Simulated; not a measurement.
# NiPt2 (P-62m) at 2 levels of theory

One geometry, relaxed with PBE; plane waves with PAW potentials, scalar-relativistic. Collinear spin; the first row ends at 3.0 μB a primitive cell. Gaps are the least over mesh and band path; pressure is positive in compression.

```xyz
6
Lattice="4.7201 0.0000 0.0000 -2.3601 4.0877 0.0000 0.0000 0.0000 4.4721" Properties=species:S:1:pos:R:3 pbc="T T T"
Ni    2.3601    1.3626    0.0000
Ni    0.0000    2.7252    0.0000
Pt    0.0000    0.0000    0.0000
Pt    1.5981    0.0000    2.2361
Pt   -0.7991    1.3840    2.2361
Pt    1.5610    2.7037    2.2361
```

| level | cutoff (eV) | k mesh | gap (eV) | pressure (GPa) | largest moment (μB) |
| --- | --- | --- | --- | --- | --- |
| PBE | 420 | 12×12×8 | 0 | 0.0 | 0.91 |

Problem. What comes out on the same cell with r2SCAN?

Solution.
```csv
level,cutoff (eV),k mesh,gap (eV),pressure (GPa),largest moment (μB)
r2SCAN,500,12×12×8,0,-4.7,1.06
```

The state reached may not be the lowest one. Spin-orbit coupling matters for the bands of heavy elements and is left out.

The structure comes from a generated guess; another structure or a mixture of phases may lie lower.

Time and hardware: 3 of the runs behind this (inputs of 6 atoms) took 3.8 to 13 min of wall time each, on 4 threads of Intel Xeon at 2.5 GHz (Skylake/Cascade Lake). Among them: PBE cell relaxation, 8.2 min; r2SCAN single point, 13 min. Each time covers all that its run computed. The hosts were shared, and the program was a development build.
